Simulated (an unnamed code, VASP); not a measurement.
CaB: VASP beside the unnamed code

INCAR

```
SYSTEM = CaB
PREC     = Accurate       ! precision mode
ENCUT    = 600            ! plane-wave cutoff, eV
EDIFF    = 1E-7           ! SCF threshold, eV
ISMEAR   = 0              ! smearing method
SIGMA    = 0.1            ! smearing width, eV
LREAL    = .False.        ! projectors in reciprocal space
LASPH    = .True.         ! aspherical terms in the spheres
NELM     = 60             ! most SCF steps
ALGO     = Normal         ! electronic algorithm
ISIF     = 3              ! what is computed and relaxed
LWAVE    = .False.        ! write WAVECAR
LCHARG   = .False.        ! write CHGCAR
GGA      = PE             ! functional
IBRION   = 2              ! ionic algorithm
NSW      = 90             ! ionic steps
EDIFFG   = -0.04          ! ionic threshold
```

The input KPOINTS:

```
regular mesh
0
Gamma
  6 6 2
  0 0 0
```

File POSCAR:

```
CaB
1.0
    3.5400892400      0.0000000000      0.0000000000
   -1.7700446200      3.0658072100      0.0000000000
    0.0000000000      0.0000000000      9.3833139700
Ca B
2 2
Direct
    0.3333333300      0.6666666700      0.3221916100
    0.6666666700      0.3333333300      0.6778083900
    0.3333333300      0.6666666700      0.8962493900
    0.6666666700      0.3333333300      0.1037506100
```

Input for the unnamed code:

```yaml
crystal:
  lattice:
    - [3.54008924, 0.0, 0.0]
    - [-1.77004462, 3.06580721, 0.0]
    - [0.0, 0.0, 9.38331397]
  atoms:
    - { symbol: Ca, position: [0.33333333, 0.66666667, 0.32219161] }
    - { symbol: Ca, position: [0.66666667, 0.33333333, 0.67780839] }
    - { symbol: B, position: [0.33333333, 0.66666667, 0.89624939] }
    - { symbol: B, position: [0.66666667, 0.33333333, 0.10375061] }
basis:
  ecutwfc: 420
kpoints:
  mp_grid: { grid: [6, 6, 2] }
hamiltonian:
  xc: pbe
scf:
  occupations: { method: gaussian, width: 0.1 }
  lower_state_search: "off"
output:
  forces: true
  stress: true
  eigenvalues: true
relax:
  adjacent_minimum: "off"
  f_tol: 0.04
  max_steps: 70
  cell: { stress_tol: 0.4 }
```

Alike in both runs: task relaxation of cell and atoms; functional PBE; k mesh 6 × 6 × 2; occupations gaussian, width 0.1 eV; no spin polarisation.

|  | VASP | unnamed code |
| --- | --- | --- |
| version | VASP 6.6.1 | unnamed code |
| potentials or method | VASP PAW PBE potentials, release 64 (Ca_sv, B) | scalar-relativistic, plane waves, PAW |
| plane-wave cutoff (eV) | 600 | 420 |
| valence electrons in the cell | 26 | 26 |

|  | VASP | unnamed code | unnamed code less VASP |
| --- | --- | --- | --- |
| gap on the k mesh at the Fermi level, each at its own relaxed structure (eV) | none | none | - |
| relaxed volume (Å³/atom) | 18.84 | 18.83 | -0.007 |
| relaxed cell length with the largest relative difference (Å) | 7.993 | 7.996 | +0.0031 |
| energy change over the relaxation (meV/atom) | -1059 | -1060 | -1.7 |

A gap of «none» marks a metal or a gap that the smearing closes.

Caveats: the volume moved by over 15 % (VASP).

Run times:

- unnamed code: 14 s of wall time on 1 thread of an Arm Neoverse V2, started by `dft run input.yaml --threads 1 --pin off --max-ram 2048MiB --backend cpu --events-out ev --progress --plain --runs-dir out`.

Each run was timed once on a host shared with other jobs, which can slow it. The unnamed code's time covers its whole relaxation, of 10 steps. The unnamed code was a development build.
